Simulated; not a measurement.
# Course of a relaxation: SbAsF2

A trial structure of SbAsF2 was built thus: random cell by space group and Wyckoff sites (P6mm, No. 183). Its size is a rough estimate.

```
Sb As F
1.0
     4.04439    0.00000    0.00000
    -2.02219    3.50254    0.00000
     0.00000    0.00000    6.41988
Sb As F
1 1 2
Direct
  0.00000 0.00000 0.09597
  0.00000 0.00000 0.69575
  0.33333 0.66667 0.84411
  0.66667 0.33333 0.84411
```

Theory: DFT PBE, scalar-relativistic, plane waves, PAW. Cutoff 420 eV, Gaussian smearing, Γ-centred meshes. Cell and atoms relax first on a coarse mesh and then on a finer one. In between, the cell is made exact in the group found at 0.06 Å. In metals the finer mesh still leaves noise of several meV/atom or more. The steps can't lower the symmetry of their start. No spin polarisation.

Steps on the 6×6×4 mesh (4 atoms, 10 steps). The free energy counts from the last step; the plane-wave basis is renewed at times, which shifts energy and pressure.

```csv
step,ΔF (meV/atom),V (Å³/atom),P (GPa),largest force component (eV/Å)
1,467.6,22.74,-1.41,2.098
2,312.7,23.01,0.55,2.120
3,163.2,22.88,0.93,2.941
4,32.5,21.88,0.29,1.269
5,27.6,20.70,-1.67,1.466
6,1.4,20.45,1.21,0.161
7,-1.3,20.99,-0.01,0.057
8,-1.2,21.17,-0.07,0.046
9,-1.2,21.23,0.14,0.023
10,0.0,21.23,-0.02,0.023
```

The relaxed structure, after a last relaxation on the converged mesh:

```
CELL_PARAMETERS angstrom
3.86868 0.00000 0.00000
-1.93434 3.35038 0.00000
0.00000 0.00000 6.37817
ATOMIC_POSITIONS crystal
Sb 0.00000 0.00000 0.19075
As 0.00000 0.00000 0.76072
F 0.33333 0.66667 0.76424
F 0.66667 0.33333 0.76424
```

The symmetry stays P6mm (No. 183). The volume per atom shrinks by 9.1 %, from 22.7 to 20.7 Å³. The shortest distance goes from 2.34 Å (F–F) to 2.23 Å (As–F and F–F). The energy falls by about 0.48 eV/atom (the start's value is from the coarse mesh). Sb is surrounded by 1 As at 2.74 Å; As has 6 F at 2.23 Å and 1 Sb at 2.74 Å; F is surrounded by 3 F at 2.23 Å and 3 As at 2.23 Å.

- Volume per atom: 20.7 Å³
- Density: 4.7 g/cm³
- Formation energy: −0.85 eV/atom
- Gap on the 12×12×8 mesh of the 4-atom cell: 0 eV (a metal)

The zero of energy is the elements' standard structures at the same level (F₂ as a molecule); no fitted shifts are applied.

The last run used Gaussian smearing of 0.10 eV. Weakly bound directions are ill-defined at this level, which has no dispersion term. These runs have no spin–orbit coupling, which can matter for Sb. The reference form of As is held partly by dispersion forces, which this level lacks. Symmetry constrained the relaxation, so the result can be a saddle point. In all, the 3 runs took 3 min on 1 thread of Arm Neoverse V2, with other jobs on the host. Another cell of SbAsF2 relaxed alike, in Pmmm, lies 134 meV/atom lower, so this cell isn't the stable form at this level.
